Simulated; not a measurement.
CrSSe, MoSSe, WSSe: one prototype (Janus 1T monolayer), with Cr, Mo, W on the same site. Each was relaxed with r2SCAN in a PAW code, and the gaps are read on those cells (d direct, i indirect). Computed values alone, no measurements; non-magnetic cells, some hypothetical.

(1) Order them by the r2SCAN gap, smallest first (an overlap counts as negative).
A. CrSSe
B. MoSSe
C. WSSe

(2) And by the lattice length a, shortest first.
A. MoSSe
B. CrSSe
C. WSSe

## Answers

(1) C (-0.79 eV), B (-0.29 eV), A (-0.02 eV).

(2) B (3.155 Å), A (3.253 Å), C (3.263 Å).

No spin-orbit coupling is included; it can move band edges with weight on the heavy atoms by tenths of an eV.

Overlapping bands make a metal at that level, for which these meshes are coarse; small forces, stresses and energy differences are uncertain.

For some runs the program warns that the potential is rough where the density is thin, which bears on empty states near the vacuum.

Run times: 12 timed runs behind this (inputs of 3 atoms) took 4.7 to 41 s of wall time each (median 15 s), on 4 threads of various Arm Neoverse and Intel Xeon processors. The hosts were shared, and the program was a development build.
